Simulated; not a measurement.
# Cr2Si6Mo: the change of phonon entropy and phonon heat capacity with temperature

Results calculated with an electronic-structure code, not measured. Harmonic vibrational free energy, entropy and heat capacity at constant volume, per atom, from the force constants of a q mesh, imaginary modes left out; plane waves with PAW datasets, Gamma-centred k mesh.

Structure of every row (space group C222, No. 21):
```
CELL_PARAMETERS angstrom
2.25250 -3.87750 0.00000
2.25250 3.87750 0.00000
0.00000 0.00000 6.44200
ATOMIC_POSITIONS crystal
Cr 0.00000 0.50000 0.33511
Cr 0.50000 0.00000 0.66489
Si 0.83998 0.67080 0.66106
Si 0.16645 0.83355 0.00000
Si 0.67080 0.83998 0.33894
Si 0.16002 0.32920 0.66106
Si 0.83355 0.16645 0.00000
Si 0.32920 0.16002 0.33894
Mo 0.50000 0.50000 0.00000
```

Settings of every row: functional PBE; dispersion none; spin none; wave cutoff 420 eV; k mesh 10x10x6; occupations gaussian; smearing width 0.01 eV; pressure 0 GPa; phonon method linear response; q mesh 2x2x1.

Limits: a crossing between the sampled k points may be missed; coarse q mesh; levels loosely converged; phonon interpolation lacks dipole term; the cell comes from a prototype or a list of computed structures and needn't be the stable phase.

```csv
row,temperature (K),phonon entropy (kB/atom),phonon heat capacity (kB/atom),phonon free energy (meV/atom)
1,200,1.401,2.058,47.2
2,300,2.335,2.513,31
3,400,3.088,2.71,7.5
4,500,?,?,?
5,600,4.222,2.865,-56.1
6,700,4.667,2.9,-94.4
7,800,5.056,2.923,-136.3
8,900,5.401,2.939,-181.4
9,1000,5.711,2.95,-229.3
```

Question: what phonon entropy and phonon heat capacity should row 4 give?

Worked fit of phonon entropy. Entropy rises as the heat capacity times the change of ln T, so take t = ln(T / 300 K). The shown rows have t = -0.4055, 0, 0.2877, 0.6931, 0.8473, 0.9808, 1.0986, 1.204. Least squares give phonon entropy = 2.3578 + 2.49452 × t + 0.25268 × t² kB/atom; a straight line predicts inner rows, each left out in turn, worse (root mean square 0.06 against 0.019 kB/atom). The rows lie off it by 0.013, -0.023, -0.008, 0.014, 0.014, 0.009, -0.002, -0.016 (root mean square 0.014 kB/atom), a smooth pattern that one more power would take up: the form is only approximate. The slope at t = 0, 2.49 kB/atom, estimates the heat capacity at 300 K. The withheld row has t = 0.5108, so the fit gives 2.3578 + 2.49452 × (0.5108) + 0.25268 × (0.5108)² = 3.698 kB/atom.

The calculation gave 3.705 kB/atom. The fit lies 0.007 kB/atom (0.16 % of the column's range) below it; its largest miss of a shown row is 0.023 kB/atom.

Worked fit of phonon heat capacity. At high temperature a harmonic heat capacity falls short of its limit by a term in 1/T², so take t = (100 K / T)². The shown rows have t = 0.25, 0.11111, 0.0625, 0.02778, 0.02041, 0.01562, 0.01235, 0.01. Least squares give phonon heat capacity = 2.9977 − 4.8615 × t + 4.413 × t² kB/atom; a straight line predicts inner rows, each left out in turn, worse (root mean square 0.026 against 0.0016 kB/atom). The rows lie off it by 0.000, 0.001, -0.001, -0.001, 0.000, 0.000, 0.001, 0.000. The constant, 2.9977 kB/atom, is to be held against the harmonic limit of 3 k_B an atom. The withheld row has t = 0.04, so the fit gives 2.9977 − 4.8615 × (0.04) + 4.413 × (0.04)² = 2.810 kB/atom.

The calculation gave 2.809 kB/atom. The fit lies 0.001 kB/atom (0.11 % of the column's range) above it, one unit of the last digit.

The other values of row 4: phonon free energy -21.9 meV/atom.

Time and hardware: the PBE phonon run behind this took 21 min on 4 threads of Intel Xeon at 2.7 GHz, with a peak memory of 3.5 GiB. The command was `dft run input.yaml --threads 4 --pin off --max-ram 8192MiB --backend cpu --events-out ev --progress --plain --runs-dir out`. The host was shared with other jobs. The program was a development build.
